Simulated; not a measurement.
# MgF2 (fluorite type) under strong compression

```yaml
crystal:
  lattice:
    - [0.00000, 2.49941, 2.49941]
    - [2.49941, 0.00000, 2.49941]
    - [2.49941, 2.49941, 0.00000]
  atoms:
    - { symbol: Mg, position: [0.00000, 0.00000, 0.00000] }
    - { symbol: F, position: [0.25000, 0.25000, 0.25000] }
    - { symbol: F, position: [0.75000, 0.75000, 0.75000] }
```

The cell comes from a relaxation on PAW files under the same functional, begun from a prototype that needn't be the stable phase.

Its volume is scaled at fixed shape and fractional positions.

Level of theory: DFT with PBE, scalar-relativistic, in the program; a Γ-centred 11×11×11 k mesh, Fermi–Dirac smearing of 0.08 eV, no spin polarisation. LAPW: all electrons, basis error target 1 meV/atom; PAW: frozen-core files, cutoff 420 eV; crystal datasets: all electrons, by PAW datasets that the program makes for each cell; norm-conserving: pseudopotentials, cutoff 1320 eV; PAW (cutoff 800 eV): frozen-core files, cutoff 800 eV.

Energies are extrapolated to zero smearing and count from the unscaled cell; pressure is positive in compression; gaps take the mesh and a band path. No temperature or zero-point motion is included.

| V/V0 | V (Å³/atom) | P LAPW (GPa) | ΔE LAPW (eV/atom) | P PAW − LAPW (GPa) | ΔE PAW − LAPW (meV/atom) | gap (eV) |
| --- | --- | --- | --- | --- | --- | --- |
| 1.00 | 10.41 | 0.07 | 0.000 | -0.06 | 0.0 | 6.17 |
| 0.94 | 9.78 | 7.45 | 0.014 | -0.08 | -0.3 | – |
| 0.88 | 9.16 | 17.63 | 0.062 | -0.10 | -0.6 | – |
| 0.80 | 8.33 | 37.7 | 0.201 | -0.08 | -1.1 | 7.81 |
| 0.72 | 7.49 | ? | ? | ? | ? | ? |
| 0.62 | 6.45 | 139.1 | 1.126 | 0.21 | -0.6 | 10.10 |

**Question.** Fit the Vinet equation to the LAPW pressures shown (residuals weighted by 1/(|P| + 0.03·Pmax)), and predict the pressure of the withheld row.

**Answer.** The fit gives V0 = 10.42 Å³/atom, B0 = 102 GPa and B0′ = 4.62. At 7.49 Å³/atom, x = (V/V0)^(1/3) = 0.8961, and P = 3·B0·(1 − x)/x²·exp[1.5·(B0′ − 1)·(1 − x)] = 69.9 GPa. The run itself gave 69.4 GPa (+0.7 % off) and ΔE = 0.473 eV/atom.

**Question.** At the smallest volume, how far do crystal datasets and norm-conserving and PAW (cutoff 800 eV) lie from LAPW in pressure?

**Answer.** crystal datasets: 0.00 GPa; norm-conserving: +0.73 GPa; PAW (cutoff 800 eV): +0.10 GPa, on a LAPW pressure of 139.1 GPa.

**Question.** How do the Löwdin populations by LAPW change from the unscaled cell to the last row?

**Answer.** F 2s 1.93 → 1.90, F 2p 5.83 → 5.87 electrons an atom. These are projections on the shells that the free atoms fill; 0.12 e a cell lies outside them at the start and 0.11 e at the end.

Time and hardware: 15 timed runs behind this (inputs of 3 atoms) needed 1.6 to 16 s of wall time each (median 6.7 s), on one thread of Intel Xeon Platinum 8488C (Sapphire Rapids). Launch command: `dft run input.yaml --threads 1 --pin off --max-ram 3072MiB --backend cpu --events-out ev --progress --plain --runs-dir out`. The hosts were shared, and the program was a development build.
